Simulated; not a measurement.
Level of theory: DFT PBE, scalar-relativistic, plane waves, PAW. All cells share a 420 eV cutoff and Γ-centred k meshes spaced at most about 0.3 Å⁻¹ (about 0.25 or finer for metals, 2π included). No spin polarisation in the final relaxations.

All energies are static (0 K, no zero-point motion).

Compare these two cells of SrAl₃O₂, each relaxed at this level.

A.

```
CELL_PARAMETERS angstrom
3.07090 0.00000 0.00000
-1.53545 2.65948 0.00000
0.00000 0.00000 10.27015
ATOMIC_POSITIONS crystal
Sr 0.00000 0.00000 0.00000
Al 0.66667 0.33333 0.29503
Al 0.33333 0.66667 0.70497
Al 0.00000 0.00000 0.50000
O 0.66667 0.33333 0.80277
O 0.33333 0.66667 0.19723
```

B.

```
CELL_PARAMETERS angstrom
5.33229 0.00000 0.00000
-2.66614 4.61790 0.00000
0.00000 0.00000 3.70656
ATOMIC_POSITIONS crystal
Sr 0.00000 0.00000 0.00000
Al 0.50000 0.00000 0.50000
Al 0.50000 0.50000 0.50000
Al 0.00000 0.50000 0.50000
O 0.33333 0.66667 0.00000
O 0.66667 0.33333 0.00000
```

Question: Which form is favoured at zero pressure, and by what margin per atom?

Answer: A is lower, by 0.41 eV/atom. A has space group P-3m1 (No. 164), 14.0 Å³/atom and no gap on its mesh; B has space group P6/mmm (No. 191), 15.2 Å³/atom and no gap. Counting O atoms around Al and Sr (those within 1.25 times the shortest such distance or 1.15 times the sum of covalent radii; the shortest distance is added where it is long for a bond; a slash parts the counts of unlike sites), A has Sr 6, Al 3/6 from 3.6 Å and B has Sr 6, Al 4 from 2.4 Å. The denser one is the lower, and pressure would at first widen the difference. Both come from invented guesses.

In P-3m1, P6/mmm an odd number of electrons in the primitive cell allows no gap without spin; a larger cell or a magnetic state could open one. Cells relaxed within their symmetry can be saddle points.

Run times: of two of the runs behind this (PBE cell relaxation; inputs of 6 atoms), the shorter needed 59 s of wall time and the longer 72 s, on one thread of Intel Xeon at 2.7 GHz. Launch command: `dft run input.yaml --threads 1 --pin off --max-ram 2560MiB --backend cpu --events-out ev --progress --plain --runs-dir out`. The hosts were shared, and the program was a development build.
